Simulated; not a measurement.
CdTe built on the wurtzite prototype, relaxed with r2SCAN. It is hexagonal, P6_3mc (No. 186); a = 4.634 Å, c = 7.596 Å in the conventional setting, 35.32 Å³ an atom. Cd is surrounded by 4 Te at 2.84 Å; Te is surrounded by 4 Cd at 2.84 Å.

The axes x, y and z are those of this cell:
```xyz
4
Lattice="4.6341 0.0000 0.0000 -2.3171 4.0133 0.0000 0.0000 0.0000 7.5963" Properties=species:S:1:pos:R:3 pbc="T T T"
Cd    0.0000    2.6755    0.0020
Cd    2.3171    1.3378    3.8002
Te    0.0000    2.6755    2.8466
Te    2.3171    1.3378    6.6448
```

Unstrained: PBE gives a direct gap of 0.696 eV at Γ. With r2SCAN the gap is 1.208 eV and direct, at Γ. HSE06 gives a direct gap of 1.548 eV at Γ. Meshes: PBE 6×6×4, r2SCAN 6×6×4, HSE06 6×6×2. Strains are changes of length per length. After each strain the atoms were relaxed again with r2SCAN within the symmetry that the strain leaves, so tilts or polar shifts that break it weren't tested; points keep the names that they have in the unstrained zone. No spin polarisation. The prototype was imposed, so other structures may be more stable.

Question: Estimate what epitaxial +4.0 % in the xy plane, free normal strain -2.98 % does to the gap.

Answer: PBE: the gap goes from 0.696 to 0.476 eV (-0.220 eV); least and direct gap lie within 0.04 eV, so its kind isn't settled; with r2SCAN the top three valence levels at Γ, grouped 2+1 from the top over 65 meV, become 1+2 over 178 meV. r2SCAN: the gap goes from 1.208 to 0.962 eV (-0.246 eV). HSE06: the gap goes from 1.548 to 1.289 eV (-0.259 eV). The r2SCAN energy rises by 24.2 meV an atom.

Question: For epitaxial +0.5 % in the xy plane, how far does the free direction move, and what happens to the gap?

Answer: The normal strain at zero normal stress is -0.44 %, 0.87 of the in-plane strain with the sign turned. PBE: the gap goes from 0.696 to 0.696 eV (0.000 eV); with r2SCAN the top three valence levels at Γ, grouped 2+1 from the top over 65 meV, become 2+1 over 20 meV. r2SCAN: the gap goes from 1.208 to 1.209 eV (+0.001 eV). HSE06: the gap goes from 1.548 to 1.547 eV (-0.001 eV).

Question: Estimate what isotropic -1.0 % on every length does to the gap.

Answer: PBE: the gap goes from 0.696 to 0.791 eV (+0.095 eV). r2SCAN: the gap goes from 1.208 to 1.310 eV (+0.102 eV). HSE06: the gap goes from 1.548 to 1.655 eV (+0.107 eV). The r2SCAN energy rises by 3.9 meV an atom.

Question: Estimate what uniaxial -1.0 % along z, other directions held does to the gap.

Answer: PBE: the gap goes from 0.696 to 0.747 eV (+0.051 eV); with r2SCAN the top three valence levels at Γ, grouped 2+1 from the top over 65 meV, become 2+1 over 18 meV. r2SCAN: the gap goes from 1.208 to 1.264 eV (+0.056 eV). HSE06: the gap goes from 1.548 to 1.605 eV (+0.057 eV). The r2SCAN energy rises by 0.7 meV an atom.

No spin-orbit coupling is included; it can move band edges with weight on the heavy atoms by tenths of an eV.

The meshes of the hybrids are coarse, so their gaps aren't converged to the digits shown.

The splittings at Γ are without spin-orbit coupling, which regroups them where it is of like size or larger.

Wall-clock times with 4 atoms in the input: PBE single point (5 runs), 13 to 15 s each; r2SCAN single point (5 runs), 24 to 27 s each; HSE06 single point (5 runs), 5 to 6.1 min each. They ran on 2 threads of Arm Neoverse N1. Launch command: `dft run input.yaml --threads 2 --pin off --max-ram 2211MiB --backend cpu --events-out ev --progress --plain --runs-dir out`. The times give a sense of scale, and aren't a controlled comparison. The hosts were shared, and the program was a development build.
